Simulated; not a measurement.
## SbAsO₃ — As-75 nuclear quadrupole resonance

Cell: a structure deposited in the COD, ions relaxed with PBE at fixed cell.

Space group P2_1/c (No. 14); a = 4.5800, b = 13.1600, c = 6.7990 Å, β = 127.15°.

```
site  Wyckoff  site symmetry       x       y       z
  Sb       4e              1  0.3281  0.6445  0.3339
  As       4e              1  0.2331  0.9064  0.2653
  O9       4e              1  0.3747  0.7902  0.4415
 O13       4e              1  0.5366  0.5926  0.6786
 O17       4e              1  0.8593  0.8630  0.9582
```

One atom of each set is listed.

Computed with an electronic-structure code: DFT, r2SCAN, plane waves and PAW, scalar-relativistic, 500 eV cutoff, Γ-centred 6×2×4 k-points, Fermi–Dirac smearing 0.02 eV.

As-75: I = 3/2, Q = 311.0 mb (year-2017 value). Static lattice, zero field.

(1) At which frequencies do the As-75 NQR lines lie?

Answers

(1) For I = 3/2 there is one line, ν = (|C_Q|/2)(1 + η²/3)^½.

```
site  atoms  V_zz (10²¹ V/m²)  C_Q (MHz)     η  line frequencies (MHz)
  As      4             -26.8       -201  0.09                   100.8
```

At As V_zz stands upright on the plane through its three neighbours (within 7°).

The largest force is 0.7 eV/Å, so the atoms aren't at the calculated equilibrium and relaxing them would move these values.

Hardware: 1 thread of Arm Neoverse V1 (aarch64; 8 cores open to the job, memory cap 3.0 GiB, no GPU), a shared host with a load of 0.3 a core. Wall time 3.6 min, CPU time 3.6 min, peak memory 1.8 GiB.
